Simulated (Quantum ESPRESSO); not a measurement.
Runs of Quantum ESPRESSO 7.5 on Ta3H. It takes space group Im-3m (No. 229, cubic). Conventional cell: a = 5.148 Å, b = 5.148 Å, c = 5.148 Å, α = 90.00°, β = 90.00°, γ = 90.00°. Around Ta (site symmetry 4/mmm) lie 4 Ta at 2.57 Å and 2 H at 2.57 Å. H (site symmetry m-3m) has 6 Ta at 2.57 Å as nearest neighbours. The cell was built by a generator and needn't be a form met in nature.

```csv
level,U,mixing beta,gap on the mesh (eV),pressure (GPa)
PBEsol+U,Ta d U = 3 eV,0.3,none,-0.9
PBEsol,-,0.5,none,(b)
PBEsol+U,Ta d U = 4 eV,0.3,none,1.0
PBEsol+U,Ta d U = 1 eV,0.3,none,(a)
PBEsol+U,Ta d U = 6 eV,0.3,none,5.4
PBEsol+U,Ta d U = 2 eV,0.3,none,-2.4
PBEsol+U,Ta d U = 8 eV,0.3,none,15.3
PBEsol+U,Ta d U = 5 eV,0.3,none,3.0
```

Alike in all rows: task single point; potentials or basis SSSP 1.3 efficiency PBE; no spin polarisation; cell as given; k mesh 7 × 7 × 7; cutoff (eV) 816; smearing fermi-dirac 0.05 eV.

Problem. Fill in the values left out.

Solution. (a) -3.5; (b) -4.6.

Caveats: the potentials were made for another functional, which shifts forces and pressure; U without spin polarisation on a metal has little footing (some runs); the U is typed as a test and isn't derived for this compound (some runs).

A k mesh can miss the band edges, and the runs leave out spin-orbit coupling on Ta.

A gap of «none» marks a metal or a gap under the smearing width.

Wall times with 4 atoms in the input: PBEsol single point, 36 s; PBEsol+U single point (7 runs), 61 s to 1.7 min each. They ran on one thread of Intel Xeon 6975P-C (Granite Rapids). Launch command of the longest: `OMP_NUM_THREADS=1 pw.x -in pw.in > pw.out`. The times give a sense of scale, and aren't a controlled comparison. The hosts were shared with other jobs.
